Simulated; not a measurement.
# Kick test of a cell of GaB3As4

The cell was found from a structure generator's guess, not taken from experiment.

Computed with an electronic-structure code, DFT PBE, scalar-relativistic, plane waves, PAW. Settings: cutoff 420 eV, Γ-centred mesh 10×10×4 on the computed 8-atom cell, Gaussian smearing of 0.02 eV; no spin polarisation.

The cell below (8 atoms, space group P-4m2 (No. 115)) is relaxed within its symmetry.

```cif
data_structure
_symmetry_space_group_name_H-M 'P 1'
_symmetry_Int_Tables_number 1
_cell_length_a 3.5341
_cell_length_b 3.5341
_cell_length_c 10.2730
_cell_angle_alpha 90.000
_cell_angle_beta 90.000
_cell_angle_gamma 90.000
_cell_volume 128.30
loop_
_atom_site_label
_atom_site_type_symbol
_atom_site_fract_x
_atom_site_fract_y
_atom_site_fract_z
_atom_site_occupancy
Ga1 Ga 0.00000 0.00000 0.50000 1
B1 B 0.00000 0.00000 0.00000 1
B2 B 0.50000 0.50000 0.23022 1
B3 B 0.50000 0.50000 0.76978 1
As1 As 0.50000 0.00000 0.34359 1
As2 As 0.00000 0.50000 0.65641 1
As3 As 0.50000 0.00000 0.88505 1
As4 As 0.00000 0.50000 0.11495 1
```

For the test it was strained at random (σ = 1.5 % a component), the atoms were moved at random (σ = 0.10 Å), and all was relaxed again on a coarse 4×4×2 mesh (in the run’s order of axes) with 0.10 eV smearing, with no symmetry imposed.

**Question.** Does it come back?

**Answer.** It returns, within 1 meV/atom of the unmoved cell on that mesh and with the same symmetry when read at 0.1 Å. So it is stable against the distortions that fit this cell and that this random move excites. Modes that don't fit the cell aren't tested.

Wall time of the runs with 8 atoms in the input, where recorded: PBE single point, 1.6 s; PBE cell relaxation (2 runs), 18 to 37 s each. They ran on one thread of AMD EPYC 9R45 (Zen 5). Launch command: `dft run input.yaml --threads 1 --pin off --max-ram 2560MiB --backend cpu --events-out ev --progress --plain --runs-dir out`. This isn't a like-for-like benchmark. The hosts were shared, so the times are rough. The program was a development build.
